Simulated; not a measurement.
## C on Ti(0001): change of the work function

How does C on the top site change the work function of Ti(0001) as the layer fills?

Program: an electronic-structure code. Level of theory: plane-wave DFT, PBE, built-in PAW. Results are calculated unless marked as measured.

### 1. Starting point

The cell holds 4 atoms: 4 Ti. Cell: a = 2.950 Å, b = 2.950 Å, c = 25.027 Å, α = 90.0°, β = 90.0°, γ = 60.0°. Vacuum lies along c.

### 2. The clean slab

The bare slab comes first, as the zero from which every change is counted. The two lowest layers are held at bulk places and the upper ones relax. The dipole correction removes the false field that a one-sided slab makes across the periodic vacuum, so each face gets a flat vacuum level of its own.

File input.yaml:

```yaml
crystal:
  lattice:
    - [2.95, 0.0, 0.0]
    - [1.475, 2.5547749412, 0.0]
    - [0.0, 0.0, 25.0269]
  atoms:
    - { symbol: Ti, position: [0.6666666667, 0.6666666667, 0.3596130564] }
    - { symbol: Ti, position: [0.0, 0.0, 0.4532043521] }
    - { symbol: Ti, position: [0.6666666667, 0.6666666667, 0.5467956479] }
    - { symbol: Ti, position: [0.0, 0.0, 0.6403869436] }
kpoints:
  mp_grid: { grid: [12, 12, 1] }
hamiltonian:
  xc: pbe
scf:
  occupations: { method: fermi_dirac, width: 0.1 }
  convergence: { dr2_threshold: 1.0e-08 }
efield:
  axis: 3
  dipole_correction: true
  ramp_position: 0.97
  ramp_width: 0.06
relax:
  f_tol: 0.02
  max_steps: 60
  constraints: [{ sites: [0, 1] }]
output:
  write_potential: true
  write_density: true
  volumetric_format: npy
```

Started as:

```console
$ dft run input.yaml --threads 4 --pin off --max-ram 12288MiB --backend cpu --events-out ev --progress --plain --runs-dir out
```

Numbers of over 12 decimals in the logs are rounded to 6 here.

The log of the run:

```text
Engine: dft, aarch64-unknown-linux-gnu
Pseudopotentials: kind: paw
Pseudopotential: Ti, paw, valence charge 12, recommended cutoff 420 eV (normal), Ti.paw
Functional definition: PBE
  parameter kappa = 0.804
  parameter beta = 0.066725
  exchange = pbe_x(kappa = kappa, mu = beta*pi^2/3)
  correlation = pbe_c(beta = beta)
Crystal: 4 atoms, lattice volume = 188.617 Å³
Basis set: ecut = 420 eV, 3611 PW (Γ), exchange–correlation on 40×40×360 points (8 copies of the dense FFT grid, shifted against one another)
Bands: 29, of which v1, the nominal top of the filled ones, is band 24 counted from 1 (23 counted from 0)
Symmetry: 6 space group operations
k-points: 19 of 144 (time reversal used)
Non-local potential: Ti, projectors of the file, l = 0: 3, l = 1: 2, l = 2: 3, l = 3: 1
PAW form: soft (Blöchl's): semilocal exchange-correlation on the pseudo side does not see the compensation charge
PAW one-centre angular grid: Ti, 590 points (default); XC on 64 Gauss nodes
Initial density: superposition of atomic densities (neutral atoms: chi_scale 0, normalization atom), corrected by the library's trained network
Initial wavefunctions: pseudopotential atomic-orbital guess
Functional: x = pbe(κ = 0.804, μ = 0.219515), c = pbe(β = 0.066725)
SCF iter   1: F=—  HF=-9996.827743 eV  |F-HF|=—  |Δ(HF+E_count)|=         —  Δρ=6.22e-3  dr2=3.89e-1  ethr=1.77e-3  p=0.000 e·Å  D=5.72e-14 V/Å  ΔV_dip=-0.00 eV  dr2_dipole=9.47e-6  V_vac-E_F(+/−)=4.09/4.09 eV  ⟨swp⟩=7.0  Hψ=5629  notcnv=0
efield: sawtooth ramp at fractional position 0.9700 (set: `efield.ramp_position`, or a place that a band, a saddle search or an elastic batch's reference lends), width 0.0600; the density the first Hamiltonian is built on has a dipole p = 0.000 e·Å; the dipole correction subtracts the counter field D = 5.72e-14 V/Å, which shifts the + side's vacuum level by -0.00 eV against the − side's; the planar-averaged density in the ramp window peaks in size at 3.0e-5 e/Å³
automatic band count: the SCF goes on with 34 bands, as 29 were too few: the levels above may hold too much charge
preconditioner: auto → LDOS  [metal: Δε(μ)=0.033 eV  Ē_g=2.762 eV  σ=0.100 eV  W_gap=0.08  n_scr=16 (ndim 8)  ℏωp=10.8 eV  f_vac=0.550  D(μ)=8.41/eV (n_scr^D=88)  β→1.0]
SCF iter   2: F=—  HF=-9996.820566 eV  |F-HF|=—  |Δ(HF+E_count)|=   7.18e-3  Δρ=2.07e-3  dr2=1.66e-2  ethr=8.11e-4  p=-0.000 e·Å  D=-3.83e-5 V/Å  ΔV_dip=0.00 eV  dr2_dipole=2.48e-6  V_vac-E_F(+/−)=4.36/4.36 eV  ⟨swp⟩=1.9  Hψ=850  notcnv=0
SCF iter   3: F=—  HF=-9996.820324 eV  |F-HF|=—  |Δ(HF+E_count)|=   2.43e-4  Δρ=7.15e-4  dr2=2.59e-3  ethr=3.45e-5  p=-0.000 e·Å  D=-4.47e-5 V/Å  ΔV_dip=0.00 eV  dr2_dipole=9.85e-8  V_vac-E_F(+/−)=4.36/4.36 eV  ⟨swp⟩=2.1  Hψ=828  notcnv=0
SCF iter   4: F=—  HF=-9996.820197 eV  |F-HF|=—  |Δ(HF+E_count)|=   1.27e-4  Δρ=1.83e-4  dr2=7.43e-5  ethr=5.40e-6  p=-0.000 e·Å  D=-7.22e-6 V/Å  ΔV_dip=0.00 eV  dr2_dipole=6.13e-7  V_vac-E_F(+/−)=4.39/4.39 eV  ⟨swp⟩=2.0  Hψ=788  notcnv=0
SCF iter   5: F=—  HF=-9996.820294 eV  |F-HF|=—  |Δ(HF+E_count)|=   9.74e-5  Δρ=1.05e-4  dr2=4.27e-5  ethr=1.55e-7  p=-0.000 e·Å  D=-6.02e-6 V/Å  ΔV_dip=0.00 eV  dr2_dipole=2.14e-9  V_vac-E_F(+/−)=4.40/4.40 eV  ⟨swp⟩=3.4  Hψ=1271  notcnv=0
SCF iter   6: F=—  HF=-9996.820299 eV  |F-HF|=—  |Δ(HF+E_count)|=   5.17e-6  Δρ=3.45e-5  dr2=6.91e-6  ethr=8.90e-8  p=0.000 e·Å  D=5.34e-6 V/Å  ΔV_dip=-0.00 eV  dr2_dipole=4.49e-12  V_vac-E_F(+/−)=4.41/4.41 eV  ⟨swp⟩=2.2  Hψ=859  notcnv=0
SCF iter   7: F=—  HF=-9996.820326 eV  |F-HF|=—  |Δ(HF+E_count)|=   2.63e-5  Δρ=9.73e-6  dr2=2.31e-7  ethr=1.44e-8  p=0.000 e·Å  D=4.34e-6 V/Å  ΔV_dip=-0.00 eV  dr2_dipole=2.61e-10  V_vac-E_F(+/−)=4.41/4.41 eV  ⟨swp⟩=1.5  Hψ=670  notcnv=0
SCF iter   8: F=—  HF=-9996.820326 eV  |F-HF|=—  |Δ(HF+E_count)|=   3.11e-7  Δρ=4.96e-6  dr2=7.05e-8  ethr=4.82e-10  p=0.000 e·Å  D=3.41e-6 V/Å  ΔV_dip=-0.00 eV  dr2_dipole=1.15e-11  V_vac-E_F(+/−)=4.41/4.41 eV  ⟨swp⟩=3.0  Hψ=1249  notcnv=0
SCF iter   9: F=-9996.820326 eV  HF=-9996.820326 eV  |F-HF|=4.66e-9  |Δ(HF+E_count)|=   1.10e-8  Δρ=1.31e-6  dr2=3.16e-9  ethr=2.08e-11  p=0.000 e·Å  D=1.86e-6 V/Å  ΔV_dip=-0.00 eV  dr2_dipole=2.64e-11  V_vac-E_F(+/−)=4.41/4.41 eV  ⟨swp⟩=7.9  Hψ=4145  notcnv=0
SCF 1 converged in 9 iterations: F = -9996.820326 eV  dr2 = 3.16e-9
  greatest PAW one-centre occupation: 0.999 electrons in one spin orbital (limit 2), on the Ti atom at site 2 (counted from 0), in its partial waves of l = 0
relax step   1: F+E_penalty+E_count = -9996.82032589 eV  Δ(F+E_penalty+E_count) = +0.000e0 eV  max|allowed force component| = 6.136e-1 eV/Å  Δτ_max = 0.0000 Å  (9 SCF iters, accepted)
Bands: 34, of which v1, the nominal top of the filled ones, is band 24 counted from 1 (23 counted from 0)
Initial density: handed on by an earlier stage of this run
Initial wavefunctions: those handed on with the density
SCF iter   1: F=—  HF=-9997.020719 eV  |F-HF|=—  |Δ(HF+E_count)|=         —  Δρ=1.54e-2  dr2=3.23e0  ethr=3.10e-3  p=0.000 e·Å  D=6.90e-7 V/Å  ΔV_dip=-0.00 eV  dr2_dipole=2.03e-1  V_vac-E_F(+/−)=4.45/4.45 eV  ⟨swp⟩=4.8  Hψ=1854  notcnv=0
efield: sawtooth ramp at fractional position 0.9700 (set: `efield.ramp_position`, or a place that a band, a saddle search or an elastic batch's reference lends), width 0.0600; the density the first Hamiltonian is built on has a dipole p = 0.000 e·Å; the dipole correction subtracts the counter field D = 6.90e-7 V/Å, which shifts the + side's vacuum level by -0.00 eV against the − side's; the planar-averaged density in the ramp window peaks in size at 8.7e-6 e/Å³
preconditioner: auto → LDOS  [metal: Δε(μ)=0.006 eV  Ē_g=2.864 eV  σ=0.100 eV  W_gap=0.02  n_scr=16 (ndim 8)  ℏωp=10.8 eV  f_vac=0.560  D(μ)=7.32/eV (n_scr^D=62)  β→1.0]
SCF iter   2: F=—  HF=-9996.896701 eV  |F-HF|=—  |Δ(HF+E_count)|=   1.24e-1  Δρ=7.26e-3  dr2=5.18e-1  ethr=3.10e-3  p=0.018 e·Å  D=1.74e-2 V/Å  ΔV_dip=-0.44 eV  dr2_dipole=8.81e-2  V_vac-E_F(+/−)=4.00/4.43 eV  ⟨swp⟩=2.1  Hψ=1128  notcnv=0
SCF iter   3: F=—  HF=-9996.864918 eV  |F-HF|=—  |Δ(HF+E_count)|=   3.18e-2  Δρ=2.42e-3  dr2=6.44e-2  ethr=1.08e-3  p=0.007 e·Å  D=6.93e-3 V/Å  ΔV_dip=-0.17 eV  dr2_dipole=1.04e-2  V_vac-E_F(+/−)=4.26/4.43 eV  ⟨swp⟩=2.1  Hψ=988  notcnv=0
SCF iter   4: F=—  HF=-9996.859779 eV  |F-HF|=—  |Δ(HF+E_count)|=   5.14e-3  Δρ=9.85e-4  dr2=8.07e-3  ethr=1.34e-4  p=0.007 e·Å  D=6.69e-3 V/Å  ΔV_dip=-0.17 eV  dr2_dipole=2.47e-3  V_vac-E_F(+/−)=4.26/4.43 eV  ⟨swp⟩=2.1  Hψ=974  notcnv=0
SCF iter   5: F=—  HF=-9996.859571 eV  |F-HF|=—  |Δ(HF+E_count)|=   2.08e-4  Δρ=1.72e-4  dr2=9.56e-5  ethr=1.68e-5  p=0.006 e·Å  D=5.68e-3 V/Å  ΔV_dip=-0.14 eV  dr2_dipole=1.68e-5  V_vac-E_F(+/−)=4.29/4.43 eV  ⟨swp⟩=1.9  Hψ=759  notcnv=0
SCF iter   6: F=—  HF=-9996.859598 eV  |F-HF|=—  |Δ(HF+E_count)|=   2.75e-5  Δρ=9.00e-5  dr2=6.59e-5  ethr=1.99e-7  p=0.005 e·Å  D=5.13e-3 V/Å  ΔV_dip=-0.13 eV  dr2_dipole=5.10e-6  V_vac-E_F(+/−)=4.30/4.43 eV  ⟨swp⟩=2.3  Hψ=888  notcnv=0
SCF iter   7: F=—  HF=-9996.859606 eV  |F-HF|=—  |Δ(HF+E_count)|=   8.13e-6  Δρ=5.04e-5  dr2=8.15e-6  ethr=1.37e-7  p=0.005 e·Å  D=4.68e-3 V/Å  ΔV_dip=-0.12 eV  dr2_dipole=1.85e-6  V_vac-E_F(+/−)=4.31/4.43 eV  ⟨swp⟩=1.7  Hψ=678  notcnv=0
SCF iter   8: F=—  HF=-9996.859637 eV  |F-HF|=—  |Δ(HF+E_count)|=   3.11e-5  Δρ=1.65e-5  dr2=1.25e-6  ethr=1.70e-8  p=0.005 e·Å  D=4.37e-3 V/Å  ΔV_dip=-0.11 eV  dr2_dipole=3.61e-8  V_vac-E_F(+/−)=4.32/4.43 eV  ⟨swp⟩=2.5  Hψ=1020  notcnv=0
SCF iter   9: F=—  HF=-9996.859637 eV  |F-HF|=—  |Δ(HF+E_count)|=   1.30e-7  Δρ=6.35e-6  dr2=1.45e-7  ethr=2.60e-9  p=0.004 e·Å  D=4.27e-3 V/Å  ΔV_dip=-0.11 eV  dr2_dipole=6.59e-9  V_vac-E_F(+/−)=4.32/4.43 eV  ⟨swp⟩=2.1  Hψ=814  notcnv=0
SCF iter  10: F=—  HF=-9996.859637 eV  |F-HF|=—  |Δ(HF+E_count)|=   2.23e-8  Δρ=1.77e-6  dr2=1.75e-8  ethr=3.01e-10  p=0.004 e·Å  D=4.25e-3 V/Å  ΔV_dip=-0.11 eV  dr2_dipole=1.63e-9  V_vac-E_F(+/−)=4.32/4.43 eV  ⟨swp⟩=2.6  Hψ=940  notcnv=0
SCF iter  11: F=-9996.859637 eV  HF=-9996.859637 eV  |F-HF|=8.57e-10  |Δ(HF+E_count)|=   7.38e-9  Δρ=6.03e-7  dr2=2.44e-9  ethr=2.08e-11  p=0.004 e·Å  D=4.24e-3 V/Å  ΔV_dip=-0.11 eV  dr2_dipole=4.98e-10  V_vac-E_F(+/−)=4.32/4.43 eV  ⟨swp⟩=9.3  Hψ=3722  notcnv=0
SCF 2 converged in 11 iterations: F = -9996.859637 eV  dr2 = 2.44e-9
  greatest PAW one-centre occupation: 0.999 electrons in one spin orbital (limit 2), on the Ti atom at site 1 (counted from 0), in its partial waves of l = 0
relax step   2: F+E_penalty+E_count = -9996.85963747 eV  Δ(F+E_penalty+E_count) = -3.931e-2 eV  max|allowed force component| = 4.318e-1 eV/Å  Δτ_max = 0.1956 Å  (11 SCF iters, accepted)
iter 1 solved again at ethr=1.59e-3 eV; its pass at ethr=3.10e-3 eV (dr2=7.66e-1 eV) is discarded
SCF iter   1: F=—  HF=-9996.908496 eV  |F-HF|=—  |Δ(HF+E_count)|=         —  Δρ=7.69e-3  dr2=8.62e-1  ethr=1.59e-3  p=0.004 e·Å  D=4.24e-3 V/Å  ΔV_dip=-0.11 eV  dr2_dipole=4.10e-2  V_vac-E_F(+/−)=4.31/4.42 eV  ⟨swp⟩=1.0  Hψ=2302  notcnv=0
efield: sawtooth ramp at fractional position 0.9700 (set: `efield.ramp_position`, or a place that a band, a saddle search or an elastic batch's reference lends), width 0.0600; the density the first Hamiltonian is built on has a dipole p = 0.004 e·Å; the dipole correction subtracts the counter field D = 4.24e-3 V/Å, which shifts the + side's vacuum level by -0.11 eV against the − side's; the planar-averaged density in the ramp window peaks in size at 7.3e-6 e/Å³
preconditioner: auto → LDOS  [metal: Δε(μ)=0.012 eV  Ē_g=2.791 eV  σ=0.100 eV  W_gap=0.03  n_scr=16 (ndim 8)  ℏωp=10.8 eV  f_vac=0.555  D(μ)=7.84/eV (n_scr^D=74)  β→1.0]
SCF iter   2: F=—  HF=-9996.881424 eV  |F-HF|=—  |Δ(HF+E_count)|=   2.71e-2  Δρ=3.90e-3  dr2=1.36e-1  ethr=1.59e-3  p=-0.001 e·Å  D=-1.03e-3 V/Å  ΔV_dip=0.03 eV  dr2_dipole=2.98e-5  V_vac-E_F(+/−)=4.46/4.44 eV  ⟨swp⟩=2.1  Hψ=803  notcnv=0
SCF iter   3: F=—  HF=-9996.876836 eV  |F-HF|=—  |Δ(HF+E_count)|=   4.59e-3  Δρ=1.02e-3  dr2=7.96e-3  ethr=2.84e-4  p=0.001 e·Å  D=1.33e-3 V/Å  ΔV_dip=-0.03 eV  dr2_dipole=4.47e-4  V_vac-E_F(+/−)=4.39/4.43 eV  ⟨swp⟩=2.0  Hψ=893  notcnv=0
SCF iter   4: F=—  HF=-9996.876294 eV  |F-HF|=—  |Δ(HF+E_count)|=   5.42e-4  Δρ=2.15e-4  dr2=1.88e-4  ethr=1.66e-5  p=0.001 e·Å  D=1.32e-3 V/Å  ΔV_dip=-0.03 eV  dr2_dipole=4.33e-5  V_vac-E_F(+/−)=4.39/4.43 eV  ⟨swp⟩=2.0  Hψ=779  notcnv=0
SCF iter   5: F=—  HF=-9996.876314 eV  |F-HF|=—  |Δ(HF+E_count)|=   2.03e-5  Δρ=8.59e-5  dr2=4.19e-5  ethr=3.92e-7  p=0.002 e·Å  D=1.54e-3 V/Å  ΔV_dip=-0.04 eV  dr2_dipole=6.00e-6  V_vac-E_F(+/−)=4.39/4.42 eV  ⟨swp⟩=2.3  Hψ=962  notcnv=0
SCF iter   6: F=—  HF=-9996.876353 eV  |F-HF|=—  |Δ(HF+E_count)|=   3.85e-5  Δρ=3.19e-5  dr2=6.27e-6  ethr=8.73e-8  p=0.002 e·Å  D=1.75e-3 V/Å  ΔV_dip=-0.04 eV  dr2_dipole=2.46e-7  V_vac-E_F(+/−)=4.38/4.42 eV  ⟨swp⟩=2.0  Hψ=789  notcnv=0
SCF iter   7: F=—  HF=-9996.876383 eV  |F-HF|=—  |Δ(HF+E_count)|=   3.04e-5  Δρ=1.32e-5  dr2=9.85e-7  ethr=1.31e-8  p=0.002 e·Å  D=1.88e-3 V/Å  ΔV_dip=-0.05 eV  dr2_dipole=1.33e-7  V_vac-E_F(+/−)=4.38/4.42 eV  ⟨swp⟩=2.1  Hψ=797  notcnv=0
SCF iter   8: F=—  HF=-9996.876384 eV  |F-HF|=—  |Δ(HF+E_count)|=   1.86e-7  Δρ=5.15e-6  dr2=2.26e-7  ethr=2.05e-9  p=0.002 e·Å  D=1.96e-3 V/Å  ΔV_dip=-0.05 eV  dr2_dipole=1.79e-8  V_vac-E_F(+/−)=4.37/4.42 eV  ⟨swp⟩=2.1  Hψ=829  notcnv=0
SCF iter   9: F=-9996.876384 eV  HF=-9996.876384 eV  |F-HF|=5.95e-9  |Δ(HF+E_count)|=   1.34e-8  Δρ=1.63e-6  dr2=7.68e-9  ethr=2.08e-11  p=0.002 e·Å  D=1.99e-3 V/Å  ΔV_dip=-0.05 eV  dr2_dipole=3.83e-10  V_vac-E_F(+/−)=4.37/4.42 eV  ⟨swp⟩=8.6  Hψ=4536  notcnv=0
SCF 3 converged in 9 iterations: F = -9996.876384 eV  dr2 = 7.68e-9
relax step   3: F+E_penalty+E_count = -9996.87638356 eV  Δ(F+E_penalty+E_count) = -1.675e-2 eV  max|allowed force component| = 1.190e-2 eV/Å  Δτ_max = 0.0899 Å  (9 SCF iters, accepted)
NSCF: frozen V_eff on 19 k-points
the band table was solved once a step of the walk had ended and its energy, with any forces and stress, was formed, with the checks that follow a solve (2893 applications of the Hamiltonian). They found nothing against the state; the energy, forces and stress were not computed again (output.eigenvalues in the input reference)
WARN: The input density's exchange-correlation potential varies sharply where the density is thin. Do not read a vacuum level from v_tot or v_xc, or from such a field of the output density. On a cell that repeats whose density bears no net charge and no dipole along the vacuum's axis use v_es (v_loc + v_h of the components); under efield.dipole_correction with no amplitude use v_es + v_field, which holds any external [...]
SCF converged after 9 iterations
Free energy (F): -9996.876384 eV
Harris-Foulkes:  -9996.876384 eV  (|F-HF|=5.95e-9)
Internal energy: -9996.623465 eV  (E = F + TS)
E sigma→0 (E₀):  -9996.749924 eV
Entropy (-TS):   -0.252919 eV (-63.230 meV/atom)
Fermi energy:    2.290332 eV
Dipole field:    D = 0.002018 V/Å  (p = 0.002104 e·Å, saw-weighted, corrected)
Work function:   Φ+ = 4.3729 eV   Φ− = 4.4234 eV
Levels:          The Fermi level and band energies are counted from a zero that moves with the ramp; work functions are not
--- Per-component energies (eV) ---
  E_band       = -1160.708086
  E_kinetic    = 1085.706683
  E_local      = -50168.131695  (includes V_loc(G=0)·N_el)
  E_nonlocal   = 34.277157
  E_hartree    = 24527.751569
  E_xc         = -386.964372
  E_vxc        = -483.802244  (∫ρ·V_xc dr)
  E_paw        = -4190.770097  (= ΣΔE_a)
  E_vpaw       = -684.249600  (= ΣTr[D̂ρ^β])
  E_aug_tail   = 0.000492  (compensation charges beyond the density's cutoff)
  E_efield     = 0.000002  (sawtooth field / dipole correction)
  E_vefield    = 0.000915  (∫n·V_field dr)
  E_ewald      = 19101.506797
  E_smearing   = -0.252919  (= −TS)
  E_closure    = -0.000000  (closes the sum)
  Σ components = -9996.876384   (vs F -9996.876384, Δ=0.00e0)
--- Forces (eV/Å), atoms counted from 1 ---
  atom   1  Ti     0.00000000     0.00000000     0.60717096
  atom   2  Ti     0.00000000    -0.00000000    -0.58698495
  atom   3  Ti     0.00000000     0.00000000    -0.00824482
  atom   4  Ti    -0.00000000    -0.00000000    -0.01190260
  max |Σ_I F_I| component: 3.86e-5 eV/Å
--- Band table (eV; the first three rows and the last of 19) ---
  k-point 0: bands = [... 20 lower, 2.0512, 2.2819, 2.7160, 2.7943, 2.9364, 2.9364, 3.0094, 3.0094, ... 6 higher]
  k-point 1: bands = [... 20 lower, 1.9894, 2.2496, 2.5399, 2.6448, 2.8456, 2.9373, 3.0405, 3.0898, ... 6 higher]
  k-point 2: bands = [... 20 lower, 1.7486, 2.0197, 2.1514, 2.4575, 2.5617, 2.7274, 3.0024, 3.2370, ... 6 higher]
  k-point 18: bands = [... 20 lower, 1.1279, 1.5089, 1.5929, 2.2386, 2.2466, 2.3803, 2.4174, 2.5706, ... 6 higher]
--- Relaxed structure (3 steps of the walk, 3 accepted, 0 SCFs on fresh bases) ---
  F+E_penalty+E_count = -9996.87638356 eV   max|allowed force component| = 1.190e-2 eV/Å
  atoms:
    - { symbol: Ti, position: [0.666667, 0.666667, 0.3596130564] }
    - { symbol: Ti, position: [0.0, 0.0, 0.4532043521] }
    - { symbol: Ti, position: [0.666667, 0.666667, 0.549513] }
    - { symbol: Ti, position: [0, 0, 0.636167] }
```

It took 11 s on 4 threads of Arm Neoverse V1, shared host; peak memory 0.51 GiB; 41 s of CPU time.

Step by step:

```tsv
step	energy less that of the first step (eV)	largest force component (eV/Å)
1	0.0000	0.6136
2	-0.0393	0.4318
3	-0.0561	0.0119
```

The run keeps the 6 symmetry operations that it works with, so distortions that break them were not tested.

The atoms that moved most (Å):

```tsv
atom	dx	dy	dz	length
Ti4	0.000	0.000	-0.106	0.106
Ti3	0.000	0.000	0.068	0.068
```

This step gave:

| Property | Result |
| --- | --- |
| energy at zero smearing | -9996.7499 eV |
| work function, upper face | 4.373 eV |
| work function, lower face | 4.423 eV |
| dipole along the normal | 0.002104 e·Å |
| step between the vacuum levels | -0.05051 eV |

Running mean over 2.342 Å of the planar mean; the ramp of the sawtooth is left out. Electron's electrostatic potential energy less the Fermi level against z:

```tsv
z (Å)	electron's electrostatic potential energy less the Fermi level (eV)
4	4.42
5	4.40
6	4.24
7	2.89
8	-3.13
9	-6.74
10	-6.59
11	-6.58
12	-6.38
13	-6.32
14	-6.94
15	-7.68
16	-6.81
17	-2.61
18	3.07
19	4.22
20	4.36
21	4.37
```

The relaxation took 3 steps and lowered the energy by 0.056 eV; the largest force on the free atoms ends at 0.012 eV/Å.

The work function of the upper face is 4.37 eV.

(Continued in part 2 of 5.)

[Logs are printed without paths, hosts, clocks, repeated set-up lines and the standing remarks that a program may print on its own settings, such as how far it seeks lower states.]

[Hosts, paths, dates, database ids (printed as entryN), source tags and the programs' standing remarks are cut or masked in the printed files.]

[Maps of the electrostatic potential energy from the program leave out the sawtooth potential of an applied field or a dipole correction, so their vacuum need not be flat; planar profiles and work functions include it.]
